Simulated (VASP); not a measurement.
**AlAs in VASP 6.6.1, relaxation**

INCAR

```
IBRION = 2
PREC = Accurate
NBANDS = 11
ISIF = 3
LASPH = .TRUE.
EDIFF = 1E-7
GGA = RE
ENCUT = 600
ISMEAR = -1
NELM = 120
NSW = 40
SIGMA = 0.02
ALGO = Conjugate
LREAL = .FALSE.
LWAVE = .FALSE.
LCHARG = .FALSE.
POTIM = 0.8
EDIFFG = -5E-3
```

KPOINTS

```
KPOINTS created by Atomic Simulation Environment
0
Gamma
8 8 8
0 0 0
```

POSCAR

```
Al As
 1.0000000000000000
     0.0000000000000000    2.7120451545000002    2.7120451545000002
     2.7120451545000002    0.0000000000000000    2.7120451545000002
     2.7120451545000002    2.7120451545000002    0.0000000000000000
 Al  As
   1   1
Cartesian
  0.0000000000000000  0.0000000000000000  0.0000000000000000
  1.3560225772500001  1.3560225772500001  1.3560225772500001
```

The recommended PBE PAW datasets give the neutral cell 8 valence electrons.

Command

```
mpirun -np 1 vasp_std
```

OSZICAR

```
N       E                     dE             d eps       ncg     rms           ort
DAV:   1     0.170270184714E+02    0.17027E+02   -0.39034E+03   319   0.712E+02
DAV:   2    -0.773432663371E+01   -0.24761E+02   -0.23741E+02   319   0.931E+01
DAV:   3    -0.875404184639E+01   -0.10197E+01   -0.10172E+01   319   0.189E+01
DAV:   4    -0.876227789077E+01   -0.82360E-02   -0.82349E-02   319   0.196E+00
DAV:   5    -0.876241402758E+01   -0.13614E-03   -0.13614E-03   319   0.253E-01
SDA:   6    -0.837421916425E+01    0.38819E+00   -0.13614E-03   319   0.424E+00   0.000E+00
CGA:   7    -0.852823146607E+01   -0.15401E+00   -0.15356E+00   319   0.218E-01   0.302E-02
CGA:   8    -0.853918660257E+01   -0.10955E-01   -0.10937E-01   319   0.271E-02   0.441E-04
CGA:   9    -0.854043912427E+01   -0.12525E-02   -0.12503E-02   319   0.318E-03   0.100E-04
CGA:  10    -0.854058028230E+01   -0.14116E-03   -0.14059E-03   319   0.296E-04   0.327E-05
...
SDA:   1    -0.890668249500E+01   -0.16787E-05    0.00000E+00   319   0.200E-05   0.000E+00
CGA:   2    -0.890668324047E+01   -0.74548E-06   -0.65390E-06   319   0.263E-06   0.428E-06
SDA:   3    -0.890668328467E+01   -0.44194E-07   -0.43700E-07   319   0.148E-06   0.228E-06
  19 F= -.89066833E+01 E0= -.89066833E+01  d E =-.586333E-05
       N       E                     dE             d eps       ncg     rms           ort
SDA:   1    -0.890668237212E+01    0.86835E-06    0.00000E+00   319   0.669E-05   0.000E+00
CGA:   2    -0.890668504907E+01   -0.26770E-05   -0.25094E-05   319   0.829E-06   0.688E-06
SDA:   3    -0.890668526341E+01   -0.21434E-06   -0.18771E-06   319   0.322E-06   0.540E-06
SDA:   4    -0.890668531367E+01   -0.50265E-07   -0.50921E-07   319   0.180E-06   0.235E-06
  20 F= -.89066853E+01 E0= -.89066853E+01  d E =-.789234E-05
```

Standard output (part)

```
POSCAR found type information on POSCAR AlAs
 POSCAR found :  2 types and       2 ions
 LDA part: xc-table for (Slater+PW92), standard interpolation
 POSCAR, INCAR and KPOINTS ok, starting setup
 WAVECAR not read
 entering main loop
 gam= 0.000 g(H,U,f)=  0.261E+00 0.164E+00 0.496E-15 ort(H,U,f) = 0.000E+00 0.000E+00 0.000E+00
 gam= 0.000 trial= 0.400  step=  0.7235 mean=  0.4000
 gam= 0.051 g(H,U,f)=  0.146E-01 0.716E-02 0.417E-17 ort(H,U,f) =-0.304E-01 0.334E-01 0.233E-16
 gam= 0.051 trial= 0.432  step=  0.9986 mean=  0.4324
 gam= 0.125 g(H,U,f)=  0.223E-02 0.476E-03 0.491E-18 ort(H,U,f) =-0.204E-02 0.208E-02 0.254E-17
 gam= 0.125 trial= 0.489  step=  0.9214 mean=  0.4890
 gam= 0.117 g(H,U,f)=  0.279E-03 0.386E-04 0.772E-19 ort(H,U,f) =-0.171E-03 0.181E-03 0.142E-18
 gam= 0.117 trial= 0.532  step=  0.8813 mean=  0.5322
 gam= 0.093 g(H,U,f)=  0.254E-04 0.417E-05 0.286E-19 ort(H,U,f) =-0.126E-04 0.159E-04 0.378E-19
 gam= 0.093 trial= 0.567  step=  0.8825 mean=  0.5671
 gam= 0.099 g(H,U,f)=  0.227E-05 0.649E-06 0.798E-20 ort(H,U,f) =-0.960E-06 0.204E-05 0.173E-19
 gam= 0.099 trial= 0.599  step=  0.8218 mean=  0.5987
 gam= 0.105 g(H,U,f)=  0.209E-06 0.961E-07 0.174E-20 ort(H,U,f) = 0.204E-06 0.322E-06 0.470E-20
 gam= 0.105 trial= 0.621  step=  0.6119 mean=  0.6210
 gam= 0.000 g(H,U,f)=  0.415E-07 0.271E-07 0.608E-21 ort(H,U,f) = 0.688E-07 0.685E-07 0.135E-20
 gam= 0.000 trial= 0.620  step=  0.6019 mean=  0.6201
...
```

From OUTCAR

```
k-points           NKPTS =     29   k-points in BZ     NKDIM =     29   number of bands    NBANDS=     11

   NELECT =       8.0000    total number of electrons

   dimension x,y,z NGX =    32 NGY =   32 NGZ =   32
   dimension x,y,z NGXF=    64 NGYF=   64 NGZF=   64

  energy-cutoff  :      600.00
  volume of cell :       47.84
      direct lattice vectors                 reciprocal lattice vectors
     0.000000000  2.881280076  2.881280076    -0.173533980  0.173533980  0.173533980
     2.881280076 -0.000000000  2.881280076     0.173533980 -0.173533980  0.173533980
     2.881280076  2.881280076  0.000000000     0.173533980  0.173533980 -0.173533980

 k-points in reciprocal lattice and weights: KPOINTS created by Atomic Simulation Env
   0.00000000  0.00000000  0.00000000       0.002
   0.12500000  0.00000000  0.00000000       0.016
   0.25000000  0.00000000  0.00000000       0.016
   0.37500000  0.00000000  0.00000000       0.016
   0.50000000  0.00000000  0.00000000       0.008
   0.12500000  0.12500000  0.00000000       0.012
   0.25000000  0.12500000  0.00000000       0.047
   0.37500000  0.12500000  0.00000000       0.047
   ...

 E-fermi :   3.9622

 k-point     1 :       0.0000    0.0000    0.0000
  band No.  band energies     occupation
      1      -8.0353      2.00000
      2       3.5113      2.00000
      3       3.5113      2.00000
      4       3.5113      2.00000
      5       5.2546      0.00000
      6       7.7307      0.00000
      7       7.7307      0.00000
      8       7.7307      0.00000
      9      12.2667      0.00000
     10      12.4002      0.00000
     11      12.4002      0.00000

 k-point     2 :       0.1250    0.0000    0.0000
  band No.  band energies     occupation
      1      -7.8929      2.00000
      2       2.1084      2.00000
      3       3.3593      2.00000
      4       3.3593      2.00000
      5       6.0583      0.00000
      6       7.9987      0.00000
      7       7.9987      0.00000
      8       8.0835      0.00000
      9      11.8463      0.00000
     10      11.8463      0.00000
     11      12.9683      0.00000

 k-point     3 :       0.2500    0.0000    0.0000
  band No.  band energies     occupation
      1      -7.5000      2.00000
      2       0.2434      2.00000
      3       3.0570      2.00000
      4       3.0570      2.00000
      5       5.9735      0.00000
      6       8.3447      0.00000
      7       8.3447      0.00000
      8       9.7215      0.00000
      9      11.7420      0.00000
     10      11.7420      0.00000
     11      12.8667      0.00000

 k-point     4 :       0.3750    0.0000    0.0000
  band No.  band energies     occupation
      1      -6.9988      2.00000
      2      -1.2128      2.00000
      3       2.8139      2.00000
      4       2.8139      2.00000
      5       5.6563      0.00000
      6       8.2722      0.00000
      7       8.2722      0.00000
      8      11.1240      0.00000
      9      12.9602      0.00000
     10      12.9602      0.00000
     11      13.0353      0.00000

 k-point     5 :       0.5000    0.0000    0.0000
  band No.  band energies     occupation
      1      -6.7360      2.00000
      2      -1.8025      2.00000
      3       2.7253      2.00000
      4       2.7253      2.00000
      5       5.5325      0.00000
      6       8.1730      0.00000
      7       8.1730      0.00000
      8      11.2561      0.00000
      9      14.3996      0.00000
     10      14.8464      0.00000
     11      14.8469      0.00000

 ...

  Total        0.0017396      0.0017396      0.0017396     -0.0000000      0.0000000     -0.0000000
  in kB        0.0582608      0.0582608      0.0582608     -0.0000000      0.0000000     -0.0000000
  external PRESSURE =       0.0582608 kB  Pullay stress =       0.0000000 kB

 POSITION                                       TOTAL-FORCE (eV/Angst)
 -----------------------------------------------------------------------------------
      2.88128      2.88128      0.00000        -0.000000      0.000000      0.000000
      1.44064      1.44064      1.44064         0.000000     -0.000000     -0.000000
 -----------------------------------------------------------------------------------
    total drift:                               -0.000000     -0.000000     -0.000000

  FREE ENERGIE OF THE ION-ELECTRON SYSTEM (eV)
  ---------------------------------------------------
  free  energy   TOTEN  =        -8.9066853137 eV

  energy  without entropy=       -8.9066853137  energy(sigma->0) =       -8.90668531
```

```json
{"ionic step": "1", "ΔE (meV/atom)": "0.0", "volume (Å³)": "39.90", "largest force (eV/Å)": "0.000", "pressure (GPa)": "17.30", "electronic steps": "14"}
{"ionic step": "2", "ΔE (meV/atom)": "117.6", "volume (Å³)": "63.29", "largest force (eV/Å)": "0.000", "pressure (GPa)": "-9.55", "electronic steps": "13"}
{"ionic step": "3", "ΔE (meV/atom)": "-182.3", "volume (Å³)": "48.43", "largest force (eV/Å)": "0.000", "pressure (GPa)": "-0.76", "electronic steps": "11"}
{"ionic step": "4", "ΔE (meV/atom)": "-183.0", "volume (Å³)": "47.97", "largest force (eV/Å)": "0.000", "pressure (GPa)": "-0.17", "electronic steps": "7"}
{"ionic step": "5", "ΔE (meV/atom)": "-183.0", "volume (Å³)": "47.80", "largest force (eV/Å)": "0.000", "pressure (GPa)": "0.06", "electronic steps": "6"}
{"ionic step": "6", "ΔE (meV/atom)": "-183.0", "volume (Å³)": "47.80", "largest force (eV/Å)": "0.000", "pressure (GPa)": "0.06", "electronic steps": "3"}
{"ionic step": "7", "ΔE (meV/atom)": "-183.0", "volume (Å³)": "47.80", "largest force (eV/Å)": "0.000", "pressure (GPa)": "0.06", "electronic steps": "2"}
{"ionic step": "14", "ΔE (meV/atom)": "-183.0", "volume (Å³)": "47.80", "largest force (eV/Å)": "0.000", "pressure (GPa)": "0.06", "electronic steps": "3"}
{"ionic step": "15", "ΔE (meV/atom)": "-183.0", "volume (Å³)": "47.80", "largest force (eV/Å)": "0.000", "pressure (GPa)": "0.06", "electronic steps": "2"}
{"ionic step": "16", "ΔE (meV/atom)": "-183.0", "volume (Å³)": "47.80", "largest force (eV/Å)": "0.000", "pressure (GPa)": "0.06", "electronic steps": "2"}
{"ionic step": "17", "ΔE (meV/atom)": "-183.0", "volume (Å³)": "47.80", "largest force (eV/Å)": "0.000", "pressure (GPa)": "0.05", "electronic steps": "2"}
{"ionic step": "18", "ΔE (meV/atom)": "-183.0", "volume (Å³)": "47.81", "largest force (eV/Å)": "0.000", "pressure (GPa)": "0.05", "electronic steps": "3"}
{"ionic step": "19", "ΔE (meV/atom)": "-183.0", "volume (Å³)": "47.82", "largest force (eV/Å)": "0.000", "pressure (GPa)": "0.03", "electronic steps": "3"}
{"ionic step": "20", "ΔE (meV/atom)": "-183.0", "volume (Å³)": "47.84", "largest force (eV/Å)": "0.000", "pressure (GPa)": "0.01", "electronic steps": "4"}
```

It converged. Results: relaxed cell vector lengths 4.075, 4.075, 4.075 Å; relaxed cell volume 47.84 Å³.

 The volume moved far on the plane waves of the start cell, so a restart from CONTCAR is due.

On sound settings the PBE relaxation ends at 47.12 Å³.

The run took about 62 s on one core of a shared host (Intel Xeon 6975P-C) and held 0.2 GiB at most.
